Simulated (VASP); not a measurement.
# BP: transport in the constant relaxation-time approximation

BP, F-43m (no. 216), 2 atoms in the cell. PBE, Boltzmann transport, constant relaxation time; PAW potentials P, B (PBE set).

Dense mesh (KPOINTS_ELPH): 32 × 32 × 32.

## Input

INCAR:
```
ALGO = Normal ; EDIFF = 1E-8
EFERMI = MIDGAP ; ELPH_FERMI_NEDOS = 5001
ELPH_ISMEAR = -24 ; ELPH_MODE = TRANSPORT
ELPH_NBANDS = 20 ; ELPH_SCATTERING_APPROX = CRTA
ELPH_SELFEN_CARRIER_DEN = -5e19 -5e18 5e18 5e19 ; ELPH_SELFEN_TEMPS = 150 300 450 600
ENCUT = 520 ; GGA = PE
ISMEAR = 0 ; KPAR = 4
LASPH = True ; LCHARG = False
LREAL = False ; LWAVE = False
NELM = 100 ; PREC = Accurate
SIGMA = 0.01 ; TRANSPORT_NEDOS = 5001
TRANSPORT_RELAXATION_TIME = 1E-14
```

KPOINTS:
```
Automatic mesh
0
Gamma
  14 14 14
  0 0 0
```

KPOINTS_ELPH:
```
Automatic mesh
0
Gamma
  32 32 32
  0 0 0
```

POSCAR:
```
BP
1.0
    0.0000000000      2.2690000000      2.2690000000
    2.2690000000      0.0000000000      2.2690000000
    2.2690000000      2.2690000000      0.0000000000
P B
1 1
Direct
    0.7500000000      0.7500000000      0.7500000000
    0.0000000000      0.0000000000      0.0000000000
```

Commands:
```
cat potpaw_PBE.64/P/POTCAR potpaw_PBE.64/B/POTCAR > POTCAR
mpirun -np 4 vasp_std > vasp.out
```

## Result

- Electron mobility at 300 K (cm^2/(V s)): 79
- Hole mobility at 300 K (cm^2/(V s)): 66
- Electrons less holes for that mobility (10^18 cm^-3): 5.00
- Holes less electrons for that mobility (10^18 cm^-3): 5.00
- Seebeck coefficient under electron doping at 300 K (uV/K): -376
- Seebeck coefficient under hole doping at 300 K (uV/K): 360

Transport by carrier density, chemical potential or approximation:

| approximation | T (K) | electrons less holes (cm^-3) | conductivity (S/m) | mobility (cm^2/(V s)) | Seebeck (uV/K) |
|---|---|---|---|---|---|
| CRTA | 300 | -5.00e+19 | 4.78e+04 | 59.6 | 178.3 |
| CRTA | 300 | -5.00e+18 | 5.28e+03 | 65.9 | 359.6 |
| CRTA | 300 | 5.00e+18 | 6.35e+03 | 79.3 | -375.9 |
| CRTA | 300 | 5.00e+19 | 5.94e+04 | 74.1 | -190.2 |

Limits: Conductivity, mobility and heat conductivity scale with the typed relaxation time, here the same at all temperatures, so the change of scattering with temperature is missing; mobilities and Seebeck coefficients hold at a net 5e+18 electrons or 5e+18 holes per cm3, the lowest densities typed.

VASP 6.6.1 took 42 s on 4 cores (Intel Xeon 6975P-C (Granite Rapids)), a shared host.
